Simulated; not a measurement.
Two states of TiO

```xyz
4
Lattice="4.4971 2.2485 2.2485 2.2485 4.4971 2.2485 2.2485 2.2485 4.4971" Properties=species:S:1:pos:R:3 pbc="T T T"
Ti    0.0000    0.0000    0.0000
Ti    4.4971    4.4971    4.4971
O     2.2485    2.2485    2.2485
O     6.7456    6.7456    6.7456
```

The numbers come from plane-wave PAW DFT: PBE, 420 eV, 7×7×7 Γ-centred k points, fermi-dirac occupations (width 0.1 eV). Nothing was relaxed.

State A: Ti1 up, Ti2 down (collinear spin). State B: no moments (collinear spin).

Compare the two self-consistent states.

State A is lower by 1.4 meV an atom at zero smearing; in free energy at this smearing B lies +0.6 meV an atom from A. So small a gap isn't resolved on this mesh where a state is a metal.

```json
{"state": "A", "free energy (meV/atom)": "0.0", "largest moment in a small sphere (μB)": "0.39", "net moment (μB/cell)": "0.00", "gap on mesh (eV)": "metal", "pressure (GPa)": "-22.5", "largest force (eV/Å)": "0.00"}
{"state": "B", "free energy (meV/atom)": "0.6", "largest moment in a small sphere (μB)": "0.00", "net moment (μB/cell)": "0.00", "gap on mesh (eV)": "metal", "pressure (GPa)": "-23.3", "largest force (eV/Å)": "0.00"}
```

Origin: a known structure type with other elements, at an estimated volume, so it need not be a known compound. Caveats: the k mesh is coarse if the cell is a metal; atoms or cell far from equilibrium; correlation that this level lacks may open a gap in such a compound.

Cost: of two timed runs behind this (inputs of 4 atoms), the shorter took 28 s of wall time and the longer 31 s, on one thread (processor not recorded). The program was a development build.
